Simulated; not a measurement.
Zincblende CaSe, relaxed with r2SCAN. It is cubic, F-43m (No. 216); conventional cell a = 6.559 Å, 35.27 Å³ an atom. Ca is surrounded by 4 Se at 2.84 Å; Se is surrounded by 4 Ca at 2.84 Å.

```cif
data_structure
_symmetry_space_group_name_H-M 'F-43m'
_symmetry_Int_Tables_number 216
_cell_length_a 6.5591
_cell_length_b 6.5591
_cell_length_c 6.5591
_cell_angle_alpha 90.000
_cell_angle_beta 90.000
_cell_angle_gamma 90.000
_cell_volume 282.19
loop_
_atom_site_label
_atom_site_type_symbol
_atom_site_symmetry_multiplicity
_atom_site_Wyckoff_symbol
_atom_site_fract_x
_atom_site_fract_y
_atom_site_fract_z
_atom_site_occupancy
Ca1 Ca 4 a 0.00000 0.00000 0.00000 1
Se1 Se 4 d 0.25000 0.25000 0.75000 1
```

4 runs of the program on this cell differ in the functional (and in the settings that go with it). Levels are in eV from each run's valence top; v1 is the last filled band, c1 the first empty one.

Run A, mean stress -2.2 GPa (compression positive):
```
point     v2     v1    c1    c2
    Γ  -0.10  -0.10  2.93  5.24
    X  -0.04  -0.04  3.36  4.82
    U  -0.49  -0.02  3.66  4.94
```

Run B, mean stress 0.0 GPa (compression positive):
```
point     v2     v1    c1    c2
    Γ  -0.09  -0.09  3.70  5.94
    X  -0.05  -0.05  3.90  5.55
    U  -0.48  -0.03  4.22  5.64
```

Run C, mean stress +0.2 GPa (compression positive):
```
point     v2     v1    c1    c2
    Γ  -0.08  -0.08  4.81  7.66
    X  -0.08  -0.08  5.25  6.96
    U  -0.57  -0.05  5.63  7.12
```

Run D, mean stress 0.0 GPa (compression positive):
```
point     v2     v1    c1    c2
    Γ  -0.09  -0.09  4.22  6.74
    X  -0.07  -0.07  4.50  6.24
    U  -0.52  -0.04  4.85  6.35
```

Question: Match the runs to LDA, r2SCAN, r2SCANh, DDH-PBE0.

Answer: A is LDA, B is r2SCAN, C is DDH-PBE0, D is r2SCANh. In order of the gap: LDA 2.93, r2SCAN 3.70, r2SCANh 4.22, DDH-PBE0 4.81 eV.

Spin-unpolarised throughout. Whether this structure exists isn't addressed.

Spin-orbit coupling is left out.

The program warns that its thresholds are loose for a hybrid's stress.

The meshes of the hybrids are coarse, so their gaps aren't converged to the digits shown.

Run times: 8 timed runs behind this (inputs of 2 atoms) needed 1.3 to 32 s of wall time each (median 5.8 s), on 2 threads of Arm Neoverse V2. Among them: LDA single point, 1.3 s; PBE band structure, 2.4 s; r2SCAN single point, 3.1 s; PBE relaxation, 4 s; r2SCAN relaxation, 7.7 s; r2SCANh single point, 32 s. Launch command: `dft run input.yaml --threads 2 --pin off --max-ram 2211MiB --backend cpu --events-out ev --progress --plain --runs-dir out`. The times give a sense of scale, and aren't a controlled comparison. The hosts were shared with other jobs. The program was a development build.
